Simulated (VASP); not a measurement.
# NaCl: relaxed cell and band gap, by functional

NaCl, Fm-3m (no. 225), 2 atoms in the cell.

| Functional | Volume (Å³/atom) | Change from the starting volume (fraction) | Gap, path and mesh (eV) | Time (s) |
|---|---|---|---|---|
| MVS (libxc) | 21.51 | -0.014 | 6.74 | 138 |
| tau-HCTH (libxc) | 25.12 | 0.152 | 5.39 | 195 |
| PKZB (libxc) | 24.30 | 0.114 | 5.36 | 1050 |
| r2SCAN (libxc) | 21.88 | 0.003 | 6.02 | 134 |

## Input of the first row

INCAR.step1:
```
  PREC = Accurate
  ENCUT = 600
  EDIFF = 1E-5
  ISMEAR = 0
  SIGMA = 0.02
  LREAL = False
  LASPH = True
  GGA_COMPAT = False
  ALGO = Normal
  NELM = 150
  ISIF = 2
  LWAVE = True
  LCHARG = False
  GGA = PE
  KPAR = 2
```

INCAR.step2:
```
  PREC = Accurate
  ENCUT = 600
  EDIFF = 1E-7
  ISMEAR = 0
  SIGMA = 0.02
  LREAL = False
  LASPH = True
  GGA_COMPAT = False
  ALGO = Normal
  NELM = 150
  ISIF = 3
  LWAVE = False
  LCHARG = False
  METAGGA = LIBXC
  LIBXC1 = MGGA_X_MVS
  LIBXC2 = GGA_C_REGTPSS
  LMIXTAU = True
  IBRION = 2
  EDIFFG = -0.005
  NSW = 60
  ISTART = 1
  KPAR = 2
```

INCAR.step3, as INCAR.step2 but for:
```
- NSW = 60
- ISTART = 1
+ NSW = 40
```

INCAR.step4, as INCAR.step3 but for:
```
- ISIF = 3
- IBRION = 2
- EDIFFG = -0.005
- NSW = 40
+ ISIF = 2
+ NBANDS = 14
```

KPOINTS:
```
k-points
0
Gamma
  6 6 6
```

KPOINTS_OPT:
```
path GXWKGLUWLK,UX
8
line-mode
reciprocal
 0.0000000000  0.0000000000  0.0000000000  G
 0.5000000000  0.0000000000  0.5000000000  X

 0.5000000000  0.0000000000  0.5000000000  X
 0.5000000000  0.2500000000  0.7500000000  W

 0.5000000000  0.2500000000  0.7500000000  W
 0.3750000000  0.3750000000  0.7500000000  K

 0.3750000000  0.3750000000  0.7500000000  K
 0.0000000000  0.0000000000  0.0000000000  G

 0.0000000000  0.0000000000  0.0000000000  G
 0.5000000000  0.5000000000  0.5000000000  L

 0.5000000000  0.5000000000  0.5000000000  L
 0.6250000000  0.2500000000  0.6250000000  U

 0.6250000000  0.2500000000  0.6250000000  U
 0.5000000000  0.2500000000  0.7500000000  W

 0.5000000000  0.2500000000  0.7500000000  W
 0.5000000000  0.5000000000  0.5000000000  L

 0.5000000000  0.5000000000  0.5000000000  L
 0.3750000000  0.3750000000  0.7500000000  K

 0.6250000000  0.2500000000  0.6250000000  U
 0.5000000000  0.0000000000  0.5000000000  X
```

POSCAR.step1:
```
NaCl
1.0
    0.0000000000      2.7940632177      2.7940632177
    2.7940632177      0.0000000000      2.7940632177
    2.7940632177      2.7940632177      0.0000000000
Cl Na
1 1
Direct
    0.5000000000      0.5000000000      0.5000000000
    0.0000000000      0.0000000000      0.0000000000
```

Commands (each step's output is kept before the next begins):
```
cat potpaw_PBE.64/Cl/POTCAR potpaw_PBE.64/Na_pv/POTCAR > POTCAR
cp INCAR.step1 INCAR
cp POSCAR.step1 POSCAR
mpirun -np 2 vasp_std > vasp.out
cp INCAR.step2 INCAR
mpirun -np 2 vasp_std > vasp.out
cp CONTCAR POSCAR
rm WAVECAR CHG
cp INCAR.step3 INCAR
mpirun -np 2 vasp_std > vasp.out
cp CONTCAR POSCAR
rm WAVECAR CHG
cp INCAR.step4 INCAR
mpirun -np 2 vasp_std > vasp.out
```

Changes of the last row against the first:
```
(steps 2 and 3 and 4)
- LIBXC1 = MGGA_X_MVS
- LIBXC2 = GGA_C_REGTPSS
+ LIBXC1 = MGGA_X_R2SCAN
+ LIBXC2 = MGGA_C_R2SCAN
```

VASP 6.6.1 took 138 s on 2 cores (AMD EPYC 9R45 (Zen 5)), a shared host.
